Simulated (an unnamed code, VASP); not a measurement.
## One calculation of Ni, two programs

```
Ni
1.0
     0.00000    1.75582    1.75582
     1.75582    0.00000    1.75582
     1.75582    1.75582    0.00000
Ni
1
Direct
  0.00000 0.00000 0.00000
```

Alike in both runs: functional PBE; k mesh 26 × 26 × 26; occupations gaussian, width 0.1 eV; no spin polarisation.

The unnamed code relaxed the structure, and its values are those at the end. VASP's run is a single point on that final structure, the one shown.

|  | VASP | unnamed code |
| --- | --- | --- |
| version | VASP 6.6.1 | unnamed code |
| potentials or method | VASP PAW PBE potentials, release 64 (Ni) | scalar-relativistic, plane waves, PAW |
| plane-wave cutoff (eV) | 520 | 420 |
| valence electrons in the cell | 10 | 18 |

|  | VASP | unnamed code | unnamed code less VASP |
| --- | --- | --- | --- |
| gap on the k mesh at the Fermi level (eV) | none | none | - |
| pressure (GPa) | 0.0 | 0.0 | -0.01 |

A gap of «none» marks a metal or a gap that the smearing closes. The two sets of potentials don't hold the same shells in valence.

Caveats: the run has no spin polarisation. Spin polarisation is off, so any magnetic state and its effect on volume and gap are missing.
